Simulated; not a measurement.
**Equation of state of PtC**

Space group Fm-3m (No. 225). a = 4.466 Å, b = 4.466 Å, c = 4.466 Å, α = 90.00°, β = 90.00°, γ = 90.00°
```tsv
atom	site	symmetry	x	y	z
Pt	4a	m-3m	0.0000	0.0000	0.0000
C	4b	m-3m	0.5000	0.0000	0.0000
```

The runs use the primitive cell with vectors (0.000, 2.233, 2.233), (2.233, 0.000, 2.233), (2.233, 2.233, 0.000) Å, to which the k mesh refers.

The structure is cubic, space group Fm-3m (No. 225). The conventional cell has a = 4.466 Å, b = 4.466 Å, c = 4.466 Å, α = 90.00°, β = 90.00°, γ = 90.00°. Around Pt (site symmetry m-3m) lie 6 C at 2.23 Å. Around C (site symmetry m-3m) lie 6 Pt at 2.23 Å.

The cell was built from the rocksalt type and relaxed in the same program, and has space group Fm-3m; it needn't be a known or the stable phase.

Spin–orbit coupling is left out, though it moves levels of the heavy atoms by tenths of an eV or more.

Levels of theory: DFT, PBE, all-electron LAPW, scalar-relativistic; DFT, PBE, PAW with the program's default frozen-core files, scalar-relativistic.

For LAPW: a Γ-centred 13×13×13 k mesh, Fermi–Dirac smearing of 0.03 eV, basis error target 0.25 meV/atom, no spin polarisation. PAW takes a cutoff of 420 eV at this cell. The runs share mesh, smearing and spin set-up. Plane-wave (PAW) pressures include the program's estimate of the Pulay term.

The cell above is scaled evenly, with fractional coordinates and shape held.

```csv
V/V(cell),V (Å³/atom),"P, LAPW (GPa)","P, PAW (GPa)","free energy over the lowest listed, PAW (meV/atom)"
0.9405,10.470,18.54,18.58,36.1
0.9800,10.910,5.48,5.51,3.8
1.0000,11.133,-0.02,0.00,0.0
1.0200,11.356,-4.91,-4.89,3.5
1.0600,11.801,-13.02,-13.01,28.8
```

What do Birch–Murnaghan fits to the pressures give?

LAPW: V0 = 11.13 Å³/atom, B0 = 259 GPa, B0′ = 5.1; PAW: V0 = 11.13 Å³/atom, B0 = 259 GPa, B0′ = 5.1.

PAW's V0 lies 0.01 % from the all-electron value and its B0 0.0 %. Symmetry fixes shape and coordinates here, so this is the relaxed modulus.

Run times: 10 timed runs behind this (inputs of 2 atoms) took 3 to 48 s of wall time each (median 25 s), on one thread of Arm Neoverse V2. Launch command: `dft run input.yaml --threads 1 --pin off --max-ram 2048MiB --backend cpu --events-out ev --progress --plain --runs-dir out`. The hosts were shared with other jobs. The program was a development build.
